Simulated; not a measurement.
An input:

```yaml
crystal:
  lattice:
    - [2.6775346364, 0.0, 0.0]
    - [-1.3387673182, 2.3188130146, 0.0]
    - [0.0, 0.0, 4.2181251212]
  atoms:
    - { symbol: Ru, position: [0.3333333333, 0.6666666667, 0.25] }
    - { symbol: Ru, position: [0.6666666667, 0.3333333333, 0.75] }
hamiltonian:
  xc: lda
  pseudopotentials:
    kind: paw
    paw:
      Ru: "pseudopotentials/Ru.paw"
basis:
  ecutwfc: 420
  fft_grid_basis: typed
kpoints:
  mp_grid: { grid: [13, 13, 8], shift: [0, 0, 0] }
magnetization:
  spin_polarized: false
scf:
  occupations: { method: gaussian, width: 1.0 }
  lower_state_search: "off"
output:
  stress: true
```

Terminal output

```
Warning: the record states the generating functional pbe (its physics header spells it `PBE`), which answers neither for hamiltonian.xc's functional nor for the lda family's — results may be inconsistent (PPs are generated against a specific XC)
band count auto-derived: 21 (N_el = 32.0; filled up to band 16; 20 by the electrons, moments and atoms)
Engine: dft, aarch64-unknown-linux-gnu
Pseudopotentials: kind: paw
Pseudopotential: Ru, paw, valence charge 16, recommended cutoff 420 eV (normal) 
Functional definition: SPW92
  exchange = slater_x
  correlation = pw_c
Crystal: 2 atoms, lattice volume = 26.189 Å³
Basis set: ecut = 420 eV, 537 PW (Γ)
Bands: 21, of which v1, the nominal top of the filled ones, is band 16 counted from 1 (15 counted from 0)
Symmetry: 24 space group operations
Space group: P63/mmc (ITA 194), of the structure as read, at distance tolerance 3.0e-5 Å
k-points: 105 of 1352
Non-local potential: Ru, projectors of the file, l = 0: 3, l = 1: 2, l = 2: 2, l = 3: 1
PAW form: soft (Blöchl's): semilocal exchange-correlation on the pseudo side does not see the compensation charge
PAW frozen core: Ru, regenerated for the run's functional, and the local potential with it (the file was generated under x = pbe(κ = 0.804, μ = 0.2195149727645171), c = pbe(β = 0.06672455060314922))
PAW one-centre angular grid: Ru, 590 points (default); XC on 64 Gauss nodes
Initial density: superposition of atomic densities (neutral atoms: chi_scale 0, normalization atom), corrected by the library's trained network
Initial wavefunctions: pseudopotential atomic-orbital guess
Functional: x = slater, c = lda
SCF iter   1: F=—  HF=-11517.006558 eV  |F-HF|=—  |Δ(HF+E_count)|=         —  Δρ=8.57e-3  dr2=5.25e-3  ethr=1.77e-3  ⟨swp⟩=4.7  Hψ=8884  notcnv=0
SCF iter   2: F=—  HF=-11517.006693 eV  |F-HF|=—  |Δ(HF+E_count)|=   1.35e-4  Δρ=4.69e-3  dr2=1.46e-3  ethr=1.64e-5  ⟨swp⟩=2.1  Hψ=4010  notcnv=0
SCF iter   3: F=—  HF=-11517.006889 eV  |F-HF|=—  |Δ(HF+E_count)|=   1.96e-4  Δρ=3.59e-4  dr2=1.63e-5  ethr=4.56e-6  ⟨swp⟩=2.3  Hψ=3096  notcnv=0
SCF iter   4: F=—  HF=-11517.006887 eV  |F-HF|=—  |Δ(HF+E_count)|=   2.36e-6  Δρ=9.42e-5  dr2=4.51e-7  ethr=5.08e-8  ⟨swp⟩=2.0  Hψ=3921  notcnv=0
iter 5 did not close the SCF: its close was put off for the readings that it lacked (scf_convergence_deferred on its scf_iter line)
SCF iter   5: F=-11517.006887 eV  HF=-11517.006887 eV  |F-HF|=7.88e-9  |Δ(HF+E_count)|=   7.68e-7  Δρ=1.45e-5  dr2=1.19e-8  ethr=1.41e-9  ⟨swp⟩=2.0  Hψ=3138  notcnv=0
SCF iter   6: F=-11517.006887 eV  HF=-11517.006887 eV  |F-HF|=1.64e-10  |Δ(HF+E_count)|=   4.02e-9  Δρ=3.82e-6  dr2=6.33e-10  ethr=3.73e-11  ⟨swp⟩=2.0  Hψ=7736  notcnv=0
SCF 1 converged in 6 iterations: F = -11517.006887 eV  dr2 = 6.33e-10
SCF converged after 6 iterations
Free energy (F): -11517.006887 eV
Harris-Foulkes:  -11517.006887 eV  (|F-HF|=1.64e-10)
Internal energy: -11516.102401 eV  (E = F + TS)
E sigma→0 (E₀):  -11516.554644 eV
Entropy (-TS):   -0.904486 eV (-452.243 meV/atom)
Fermi energy:    24.303062 eV
--- Per-component energies (eV) ---
  E_band       = -82.660239
  E_kinetic    = 1032.307414
  E_local      = -2452.122390  (includes V_loc(G=0)·N_el)
  E_nonlocal   = 697.559090
  E_hartree    = 784.445839
  E_xc         = -380.319087
  E_vxc        = -479.440217  (∫ρ·V_xc dr)
  E_paw        = -6682.966185  (= ΣΔE_a)
  E_vpaw       = -449.855200  (= ΣTr[D̂ρ^β])
  E_aug_tail   = -0.000500  (compensation charges beyond the density's cutoff)
  E_ewald      = -4516.149951
  E_core_change = 1.143370  (= ΣΔE_core)
  E_smearing   = -0.904486  (= −TS)
  E_closure    = 0.000000  (closes the sum)
  Σ components = -11517.006887   (vs F -11517.006887, Δ=0.00e0)
--- Stress (GPa, compression-positive) ---
        3.243820       0.000000       0.000000
        0.000000       3.243820       0.000000
        0.000000       0.000000       6.035106
  P = ⅓ Tr σ = 4.1742 GPa (41.742 kbar)
```

Launched by

```sh
dft run input.yaml --threads 2 --pin off --max-ram 5120MiB --backend cpu --events-out ev --progress --plain --runs-dir out
```

On 2 threads of Arm Neoverse V2 (shared host) this took about 1.1 s of wall time and 2 s of CPU time, with 0.31 GiB at the peak.
